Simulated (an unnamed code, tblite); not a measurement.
# TlSbTe₂ with GFN1-xTB from a Python script

These are simulated results from tblite 0.8.0, not measurements. The cell was built from a prototype and was relaxed with r2SCAN in plane waves (unnamed code). It may be hypothetical. All runs are without spin polarisation.

Space group R-3m (No. 166), trigonal; a = 4.469 Å, c = 23.710 Å in the conventional setting, 34.18 Å³ an atom. Tl is surrounded by 6 Te at 3.41 Å; Sb is surrounded by 6 Te at 3.10 Å; Te is surrounded by 3 Sb at 3.10 Å and 3 Tl at 3.41 Å.

tblite solves periodic systems at the zone centre alone, so the script builds a cluster of 3×3×1 conventional cells (108 atoms), which folds in a coarse mesh of k points.

Input script:

```python
import json
from ase import Atoms
from ase.build import make_supercell
from ase.units import Bohr, GPa, Hartree
from tblite.interface import Calculator

atoms = Atoms(['Tl', 'Sb', 'Te', 'Te'],
              cell=[[2.23455756, 1.29012241, 7.90316824], [-2.23455756, 1.29012241, 7.90316824], [0.0, -2.58024481, 7.90316824]],
              scaled_positions=[[1.0, 0.0, 0.0], [0.5, 0.5, 0.5], [0.239203054, 0.239203054, 0.239203054], [0.760796946, 0.760796946, 0.760796946]],
              pbc=True)
cluster = make_supercell(atoms, [[3, -3, 0], [0, 3, -3], [1, 1, 1]])
calc = Calculator('GFN1-xTB', cluster.numbers, cluster.positions / Bohr, lattice=cluster.cell[:] / Bohr, periodic=cluster.pbc)
calc.set('temperature', 0.02 / Hartree)
calc.set('max-iter', 150)
res = calc.singlepoint()
levels = res.get('orbital-energies') * Hartree
nv = round(res.get('orbital-occupations').sum() / 2)
cells = len(cluster) // len(atoms)
out = {'energy_per_cell': res.get('energy') * Hartree / cells, 'homo': levels[nv - 1], 'lumo': levels[nv],
       'stress': (-res.get('virial') * Hartree / cluster.get_volume() / GPa).tolist(), 'charges': res.get('charges')[:len(atoms)].tolist(), 'electrons': 2 * nv / cells}
json.dump(out, open('results.json', 'w'))
for key, value in out.items():
    print(key, value)
```

Command: `python run.py`.

What it printed:

```
------------------------------------------------------------
  cycle        total energy    energy error   density error
------------------------------------------------------------
      1     -307.2029028632  -3.0630607E+02   5.6460367E-01
      2     -282.1478145493   2.5055088E+01   7.1293802E-01
      3     -309.7652919371  -2.7617477E+01   3.2179163E-01
      4     -312.7475592516  -2.9822673E+00   8.0132008E-02
      5     -312.7783674411  -3.0808189E-02   1.1341638E-02
      6     -312.7824726918  -4.1052507E-03   2.9041202E-03
      7     -312.7824808287  -8.1368826E-06   1.0260993E-03
      8     -312.7826345926  -1.5376392E-04   3.2129051E-04
      9     -312.7826346925  -9.9901342E-08   2.7859124E-04
     10     -312.7826402098  -5.5172897E-06   5.9315775E-05
     11     -312.7826403067  -9.6876249E-08   3.8219096E-05
     12     -312.7826403943  -8.7629928E-08   1.0065040E-05
------------------------------------------------------------

energy_per_cell -315.2314507218693
homo -7.971815045726547
lumo -6.83044529873165
stress [[-8.122794255287685, -8.449358675524702e-06, 4.6649005889346575e-07], [-8.449358675480184e-06, -8.122803897906918, 3.4034760037788266e-07], [4.664900589014137e-07, 3.403476005783284e-07, -8.647444143735843]]
charges [0.16494885657028924, 0.17352190542970924, -0.16919297113182372, -0.16921100370117267]
electrons 20.0
```

The cycle table is in hartree for the whole cluster, and the lines after it are in eV (the energy for one cell). The printed stress is in GPa and positive in compression, and the pressure is its mean diagonal.

GFN1-xTB gives a gap of 1.14 eV. On the same cell, plane-wave PBE (unnamed code, 6×6×6 k points and the special points) gives a gap of 0.15 eV and r2SCAN a gap of 0.31 eV; on shared hosts these took about 12 and 26 core-seconds on the 4-atom cell. Spin-orbit coupling, left out in all these runs, can cut or reorder the gap by tenths of an eV, up to about 1 eV with Pb or Bi. xTB was fitted to molecules, so gaps, charges and pressures of solids can be far off, and the gap also depends on the size of the cluster.

The same script was run on cells scaled at fixed shape and fractional coordinates:

```tsv
volume (Å³/atom)	energy (meV/atom)	pressure (GPa, positive in compression)	gap (eV)
30.07	-116.1	0.30	0.60
32.12	-85.4	-4.80	0.91
34.18	0.0	-8.30	1.14
36.23	118.7	-9.93	1.30
38.28	260.2	-12.12	1.30
```

A Birch-Murnaghan fit puts the minimum at 30.19 Å³/atom, 11.7 % below the given cell, with a bulk modulus of 91.4 GPa at fixed shape.

xTB was fitted mostly to molecules, and a small cluster samples few k points, so gaps, pressures and kinks along a curve can be far from a solid's.

Spin-orbit coupling is left out; in compounds of Pb, Bi, Tl or Hg it can lower a gap by up to about 1 eV, split its edges or invert the bands.
